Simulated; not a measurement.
**Calculated ¹⁷O NMR of the central transition for KAuN4O12 at a changed volume**

Cell: an entry of the Crystallography Open Database (COD), relaxed with PBE at fixed cell and then changed (volume scaled by 1.04, ions relaxed).

```cif
data_KAuN4O12
_symmetry_space_group_name_H-M 'P2_1/c'
_symmetry_Int_Tables_number 14
_cell_length_a 8.4917
_cell_length_b 7.2340
_cell_length_c 10.1721
_cell_angle_alpha 90.000
_cell_angle_beta 120.819
_cell_angle_gamma 90.000
loop_
_atom_site_label
_atom_site_type_symbol
_atom_site_symmetry_multiplicity
_atom_site_Wyckoff_symbol
_atom_site_fract_x
_atom_site_fract_y
_atom_site_fract_z
K K 2 d 0.5000 0.0000 0.5000
Au Au 2 a 0.0000 0.0000 0.0000
N5 N 4 e 0.6962 0.7526 0.8350
N9 N 4 e 0.8284 0.1090 0.1693
O13 O 4 e 0.9263 0.9839 0.2504
O17 O 4 e 0.7819 0.8938 0.8089
O21 O 4 e 0.7249 0.2053 0.1912
O25 O 4 e 0.8271 0.1522 0.0383
O29 O 4 e 0.7554 0.7015 0.9672
O33 O 4 e 0.5637 0.6905 0.7192
```

One atom of each set is listed.

All values are calculated (DFT, PBE, plane waves and PAW, scalar-relativistic, 420 eV cutoff, Γ-centred 3×3×3 k-points, Fermi–Dirac smearing 0.02 eV), not measured.

¹⁷O has I = 5/2 and Q = -25.58 mb (Pyykkö 2018); at 11.7 T its Larmor frequency is ν₀ = 67.6 MHz. Only the quadrupole interaction is simulated: positions count from each site's isotropic chemical shift, and shift anisotropy, dipolar and J coupling are left out.

Task: Simulate the second-order pattern (static powder, Gaussian broadening 6 kHz) of site O13 (1 N at 1.22 Å; also 1 Au at 2.92 Å).

Result: The calculation gives C_Q = 12.2 MHz and η = 0.93, so ν_Q = 1.83 MHz and the centre of gravity lies at -253 ppm (-17.1 kHz).

offset (kHz), height and a bar:
```
    -92.7          0 
    -86.5          9 ###
    -80.3         24 #######
    -74.1         26 ########
    -67.9         28 ########
    -61.7         29 #########
    -55.5         31 #########
    -49.3         33 ##########
    -43.1         35 ###########
    -36.9         38 ###########
    -30.7         41 ############
    -24.5         46 ##############
    -18.3         52 ################
    -12.1         62 ###################
     -5.9         84 #########################
      0.3        100 ##############################
      6.5         82 #########################
     12.7         44 #############
     18.9         29 #########
     25.1         26 ########
     31.3         24 #######
     37.5         21 ######
     43.7          8 ##
     49.9          0
```

Without spin–orbit coupling the gradients at and beside Au can be off by some per cent, at some sites by more.

The relaxation (6 steps) took 99 s of wall time (6.4 min of CPU time) and 2.3 GiB at its peak, on 4 threads of AMD EPYC 7R43 64-Core Processor (Zen 3) (x86_64; 48 cores open to the job, memory cap 8.0 GiB, no GPU), a shared host with a load of 0.2 a core.
